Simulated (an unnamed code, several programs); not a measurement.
SrO in the h-MgO-type structure, relaxed with r2SCAN in the unnamed code (plane waves, PAW): the symmetry is P6_3/mmc (No. 194, hexagonal); conventional cell a = 4.270 Å, c = 5.144 Å, 20.31 Å³ an atom. Sr is surrounded by 5 O at 2.47–2.57 Å; O is surrounded by 5 Sr at 2.47–2.57 Å. The cell was then scaled with its shape and fractional coordinates held, which makes it stiffer than a relaxed compression. The calculation is spin-unpolarised, and the structure need not be a phase that has been made.

```csv
V (Å³/atom),E (meV/atom)
19.090,19.23
20.308,0.00
20.917,4.08
21.527,15.51
```

(1) Pass a cubic E = c₀ + c₁u + c₂u² + c₃u³, with u = V − 20.460 Å³, through these points.

(2) Where is the minimum, and what bulk modulus follows?

(3) Predict the energy and the pressure at the withheld volume, 19.699 Å³.

Answers

(1) c₀ = 0.26, c₁ = +3.432, c₂ = 11.245, c₃ = -0.9984 (meV and Å³).

(2) dE/du = 0 at u = -0.150, so V₀ = 20.31 Å³. B = V₀ d²E/dV² = 20.31 × (2c₂ + 6c₃u) = 20.31 × 23.387 = 475 meV/Å³, and 1 meV/Å³ is 0.16022 GPa: 76 GPa. A third-order Birch-Murnaghan fit to all five points gives 20.31 Å³ and 75 GPa.

(3) With u = -0.761: E ≈ 4.60 meV and P = −dE/dV ≈ +2.47 GPa. The run gives 4.55 meV and, from its stress, +2.46 GPa.

Time and hardware: 5 of the runs behind this (r2SCAN single point; inputs of 4 atoms) took 3.2 to 3.6 s of wall time each (median 3.4 s), on 2 threads of Arm Neoverse V1. Launch command: `dft run input.yaml --threads 2 --pin off --max-ram 2764MiB --backend cpu --events-out ev --progress --plain --runs-dir out`. The hosts were shared, so the times are rough. The unnamed code was a development build.
